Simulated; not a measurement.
All numbers below come from DFT PBE, scalar-relativistic, plane waves, PAW. All cells share a 420 eV cutoff and Γ-centred k meshes spaced at most about 0.3 Å⁻¹ (about 0.25 or finer for metals, 2π included). Spin is collinear.

Each guess is relaxed in cell and atoms at zero pressure, on a coarse mesh first where it starts far from rest and then on a converged one. The steps can't lower the symmetry of the start, but it can rise. Energies are static (0 K, no zero-point motion).

Two unrelaxed guesses for Na₃AlRe:

A.

```cif
data_structure
_symmetry_space_group_name_H-M 'Pm-3m'
_symmetry_Int_Tables_number 221
_cell_length_a 4.5496
_cell_length_b 4.5496
_cell_length_c 4.5496
_cell_angle_alpha 90.000
_cell_angle_beta 90.000
_cell_angle_gamma 90.000
_cell_volume 94.17
loop_
_atom_site_label
_atom_site_type_symbol
_atom_site_symmetry_multiplicity
_atom_site_Wyckoff_symbol
_atom_site_fract_x
_atom_site_fract_y
_atom_site_fract_z
_atom_site_occupancy
Na1 Na 3 c 0.50000 0.00000 0.50000 1
Al1 Al 1 a 0.00000 0.00000 0.00000 1
Re1 Re 1 b 0.50000 0.50000 0.50000 1
```

B.

```cif
data_structure
_symmetry_space_group_name_H-M 'Pm-3m'
_symmetry_Int_Tables_number 221
_cell_length_a 4.4992
_cell_length_b 4.4992
_cell_length_c 4.4992
_cell_angle_alpha 90.000
_cell_angle_beta 90.000
_cell_angle_gamma 90.000
_cell_volume 91.08
loop_
_atom_site_label
_atom_site_type_symbol
_atom_site_symmetry_multiplicity
_atom_site_Wyckoff_symbol
_atom_site_fract_x
_atom_site_fract_y
_atom_site_fract_z
_atom_site_occupancy
Na1 Na 3 c 0.50000 0.50000 0.00000 1
Al1 Al 1 b 0.50000 0.50000 0.50000 1
Re1 Re 1 a 0.00000 0.00000 0.00000 1
```

Question: Where do they end, and which end is lower?

Answer: B ends lower, by 15 meV/atom. A: Pm-3m at 18.8 Å³/atom → Pm-3m (antiperovskite type) at 37.6 Å³/atom; B: Pm-3m at 18.2 Å³/atom → Pm-3m (antiperovskite type) at 35.2 Å³/atom. Counting all near atoms (those within 1.25 times the shortest distance at each site; a plus sign parts nearer from farther groups), the end of A has Na 2, Al 12+8, Re 6 and the end of B has Na 2, Al 6, Re 12+8. End of A. Conventional cell: a = 5.731 Å. Na is surrounded by 2 Re at 2.87 Å, 4 Al at 4.05 Å and 8 Na at 4.05 Å; around Al lie 12 Na at 4.05 Å (long contacts); Re is surrounded by 6 Na at 2.87 Å. End of B. Conventional cell: a = 5.605 Å. Around Na lie 2 Al at 2.80 Å, 4 Re at 3.96 Å and 8 Na at 3.96 Å; Al is surrounded by 6 Na at 2.80 Å; Re is surrounded by 12 Na at 3.96 Å.

Ends held by symmetry can be saddle points. Even the lowest of the cells shown lies +1.66 eV/atom against the elements. For metals, differences of a few meV/atom aren't resolved. Spin–orbit coupling, which can matter for Re, is left out. The magnetic state reached may not be the lowest. Some types were kept out of the candidates beforehand, so the set may lack a known form.
